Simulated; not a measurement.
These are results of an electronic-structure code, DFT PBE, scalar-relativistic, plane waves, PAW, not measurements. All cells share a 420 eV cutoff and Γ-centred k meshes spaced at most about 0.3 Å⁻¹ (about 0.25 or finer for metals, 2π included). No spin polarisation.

Each guess is relaxed in cell and atoms at zero pressure, on a coarse mesh first where it starts far from rest and then on a converged one. The steps can't lower the symmetry of the start, but it can rise. Energies are static (0 K, no zero-point motion).

Two unrelaxed guesses for Sc₂InAs₃:

A.

Space group R-3m:H (No. 166). a = 5.890 Å, b = 5.890 Å, c = 14.583 Å, α = 90.00°, β = 90.00°, γ = 120.00°
| atom | site | symmetry | x | y | z |
| --- | --- | --- | --- | --- | --- |
| Sc | 6c | 3m | 0.3333 | 0.6667 | 0.2889 |
| In | 3a | -3m | 0.0000 | 0.0000 | 0.0000 |
| As | 9d | .2/m | 0.3333 | 0.1667 | 0.1667 |

B.

Space group P6_3/m (No. 176). a = 6.227 Å, b = 6.227 Å, c = 7.812 Å, α = 90.00°, β = 90.00°, γ = 120.00°
```csv
atom,site,symmetry,x,y,z
Sc,4f,3..,0.3333,0.6667,0.0000
In,2b,-3..,0.0000,0.0000,0.0000
As,6h,m..,0.4800,0.9900,0.2500
```

Question: Do they relax into the same structure? If not, which is lower?

Answer: No. B ends lower, by 0.68 eV/atom. A: R-3m at 24.3 Å³/atom → R-3m at 22.0 Å³/atom; B: P6_3/m at 21.9 Å³/atom → P6_3/mcm at 22.2 Å³/atom. Counting As atoms around In and Sc (those within 1.25 times the shortest such distance or 1.15 times the sum of covalent radii, 1.27 where that leaves under three; a plus sign parts nearer from farther groups), the end of A has Sc 6+3, In 6 and the end of B has Sc 6, In 6. End of A. Conventional cell: a = 5.462 Å, c = 15.341 Å. Sc is surrounded by 6 As at 3.16 Å, 1 Sc at 3.16 Å, 3 In at 3.30 Å, 3 Sc at 3.71 Å and 3 As at 3.87 Å; In is surrounded by 6 As at 3.00 Å and 6 Sc at 3.30 Å; around As lie 4 As at 2.73 Å, 2 In at 3.00 Å, 4 Sc at 3.16 Å and 2 Sc at 3.87 Å. End of B. Conventional cell: a = 6.799 Å, c = 6.662 Å. Around Sc lie 6 As at 2.76 Å; around In lie 6 As at 2.92 Å and 2 In at 3.33 Å; around As lie 4 Sc at 2.76 Å and 2 In at 2.92 Å.

Ends held by symmetry can be saddle points.
